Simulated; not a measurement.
Level of theory: DFT PBE, scalar-relativistic, plane waves, PAW. Settings: cutoff 420 eV, Γ-centred meshes spaced at most about 0.3 Å⁻¹, and about 0.25 Å⁻¹ or finer for metals (2π included), Gaussian smearing. No spin polarisation.

Each guess is relaxed in cell and atoms at zero pressure, on a coarse mesh first where it starts far from rest and then on a converged one. The steps can't lower the symmetry of the start, but it can rise. Energies are static (0 K, no zero-point motion).

Two unrelaxed guesses for Pd2Pt:

A.

```
CELL_PARAMETERS angstrom
0.00000 3.63304 3.63304
3.63304 0.00000 3.63304
3.63304 3.63304 0.00000
ATOMIC_POSITIONS crystal
Pd 0.62500 0.62500 0.62500
Pd 0.12500 0.62500 0.62500
Pd 0.62500 0.62500 0.12500
Pd 0.62500 0.12500 0.62500
Pt 0.00000 0.00000 0.00000
Pt 0.25000 0.25000 0.25000
```

B.

```
CELL_PARAMETERS angstrom
4.09326 0.00000 0.00000
-2.04663 3.54487 0.00000
0.00000 0.00000 3.60972
ATOMIC_POSITIONS crystal
Pd 0.33333 0.66667 0.00000
Pd 0.66667 0.33333 0.00000
Pt 0.00000 0.00000 0.50000
```

Question: Do they relax into the same structure? If not, which is lower?

Answer: No. B ends lower, by 193 meV/atom. A: Fd-3m at 16.0 Å³/atom → Fd-3m (cubic Laves (C15) type) at 16.1 Å³/atom; B: P6/mmm at 17.5 Å³/atom → P6/mmm at 15.7 Å³/atom. Counting all near atoms (those within 1.25 times the shortest distance at each site; a plus sign parts nearer from farther groups), the end of A has Pd 6+6, Pt 16 and the end of B has Pd 11, Pt 14. End of A. Conventional cell: a = 7.278 Å. Pd is surrounded by 6 Pd at 2.57 Å and 6 Pt at 3.02 Å; Pt is surrounded by 12 Pd at 3.02 Å and 4 Pt at 3.15 Å. End of B. Conventional cell: a = 4.513 Å, c = 2.666 Å. Around Pd lie 5 Pd at 2.61–2.67 Å and 6 Pt at 2.93 Å; Pt has 2 Pt at 2.67 Å and 12 Pd at 2.93 Å.

Ends held by symmetry can be saddle points. Even the lowest of the cells shown lies +0.12 eV/atom against the elements. Spin–orbit coupling, which can matter for Pt, is left out. Some types were kept out of the candidates beforehand, so the set may lack a known form.
